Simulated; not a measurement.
# Property card for Sn3GeTe4

The calculation used DFT PBE, scalar-relativistic, plane waves, PAW.

Plane waves to 420 eV, a k mesh through Γ of 6×6×6 on the computed 8-atom cell and Gaussian smearing (0.01 eV); no spin polarisation.

The structure is relaxed at this level of theory with its symmetry kept, and needn't be the ground state of this composition.

```cif
data_structure
_symmetry_space_group_name_H-M 'R3m:H'
_symmetry_Int_Tables_number 160
_cell_length_a 8.9384
_cell_length_b 8.9384
_cell_length_c 11.2460
_cell_angle_alpha 90.000
_cell_angle_beta 90.000
_cell_angle_gamma 120.000
_cell_volume 778.12
loop_
_atom_site_label
_atom_site_type_symbol
_atom_site_symmetry_multiplicity
_atom_site_Wyckoff_symbol
_atom_site_fract_x
_atom_site_fract_y
_atom_site_fract_z
_atom_site_occupancy
Sn1 Sn 9 b 0.66630 0.83315 0.83788 1
Ge1 Ge 3 a 0.33333 0.66667 0.14870 1
Te1 Te 9 b 0.01190 0.50595 0.02297 1
Te2 Te 3 a 0.33333 0.66667 0.68607 1
```

**Question.** Formation energy from the elements' standard states (uncorrected)?

**Answer.** -0.228 eV/atom.

**Question.** Kohn–Sham band gap?

**Answer.** 0.22 eV.

**Question.** Orbital (Löwdin) character of the top 1 eV of the valence band?

**Answer.** Te 5p 62 %, Sn 5s 16 %, Sn 5p 13 %.

**Question.** Orbital (Löwdin) character of the lowest 1 eV of the conduction band?

**Answer.** Sn 5p 59 %, Ge 4p 17 %, Te 5p 10 %, Te 5s 8 %.

**Question.** Bader charge by site (e)?

**Answer.** Sn (3 in the cell) 0.65, Ge (1 in the cell) 0.40, Te (3 in the cell) -0.57, Te (1 in the cell) -0.63.

Spin-orbit coupling is left out, which matters for the bands of heavy elements.

The cell was found from a structure generator's guess, not taken from experiment. Kohn–Sham gaps at this level usually fall short of measured ones. Löwdin shares on free-atom orbitals overweight diffuse shells in the empty bands.

Wall time of the runs with 8 atoms in the input, where recorded: PBE cell relaxation, 4.2 min; PBE single point, 11 min. They ran on one thread of Intel Xeon at 2.5 GHz (Skylake/Cascade Lake). Launch command: `dft run input.yaml --threads 1 --pin off --max-ram 2560MiB --backend cpu --events-out ev --progress --plain --runs-dir out`. This isn't a like-for-like benchmark. The hosts were shared with other jobs. The program was a development build.
